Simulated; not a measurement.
# What a trial cell of Si4Hg relaxes into

Theory: DFT PBE, scalar-relativistic, plane waves, PAW. Cutoff 420 eV, Gaussian smearing, Γ-centred meshes. Cell and atoms relax first on a coarse mesh and then on a finer one. In between, the cell is made exact in the group found at 0.06 Å. In metals the finer mesh still leaves noise of several meV/atom or more. The steps can't lower the symmetry of their start. No spin polarisation.

The cell of Si4Hg is invented: random cell by space group and Wyckoff sites (Pm-3m, No. 221). Its size is a rough estimate.

```yaml
crystal:
  lattice:
    - [4.57941, 0.00000, 0.00000]
    - [0.00000, 4.57941, 0.00000]
    - [0.00000, 0.00000, 4.57941]
  atoms:
    - { symbol: Si, position: [0.50000, 0.00000, 0.00000] }
    - { symbol: Si, position: [0.00000, 0.50000, 0.00000] }
    - { symbol: Si, position: [0.00000, 0.00000, 0.50000] }
    - { symbol: Si, position: [0.50000, 0.50000, 0.50000] }
    - { symbol: Hg, position: [0.00000, 0.00000, 0.00000] }
```

Formation energies are uncorrected and refer to the elements' standard structures at the same level. The references include crystalline Hg.

Task: Which structure results?

Result: The symmetry stays Pm-3m (No. 221). The volume per atom grows by 29.8 %, from 19.2 to 24.9 Å³. The shortest distance goes from 2.29 Å (Si–Hg) to 2.50 Å (Si–Hg). The energy falls by about 0.36 eV/atom (the start's value is from the coarse mesh). Conventional cell: a = 4.996 Å. Si on a site of symmetry 4/mmm has 2 Hg at 2.50 Å and 12 Si at 3.53 Å; Si on a site of symmetry m-3m has 12 Si at 3.53 Å (long contacts); around Hg lie 6 Si at 2.50 Å.

```xyz
5
Lattice="4.9957 0.0000 0.0000 0.0000 4.9957 0.0000 0.0000 0.0000 4.9957" Properties=species:S:1:pos:R:3 pbc="T T T"
Si    2.4978    0.0000    0.0000
Si    0.0000    2.4978    0.0000
Si    0.0000    0.0000    2.4978
Si    2.4978    2.4978    2.4978
Hg    0.0000    0.0000    0.0000
```

Task: How does it come out in energy, and is it a metal?

Result: The energy over the elements is +1.54 eV/atom and the gap on the 8×8×8 mesh of the 5-atom cell is 0 eV (a metal).

The separate elements lie lower, so it is unstable against them.

The last run used Gaussian smearing of 0.10 eV. These runs have no spin–orbit coupling, which can matter for Hg. Symmetry constrained the relaxation, so the result can be a saddle point. Another cell of Si4Hg relaxed alike, in I4/mmm, lies 1.25 eV/atom lower, so this cell isn't the stable form at this level.

Wall-clock times with 5 atoms in the input, where recorded: PBE single point, 2.1 s; PBE cell relaxation (3 runs), 13 to 80 s each. They ran on one thread of Arm Neoverse V1. Launch command: `dft run input.yaml --threads 1 --pin off --max-ram 2560MiB --backend cpu --events-out ev --progress --plain --runs-dir out`. Each time covers all that its run computed. The hosts were shared, and the program was a development build.
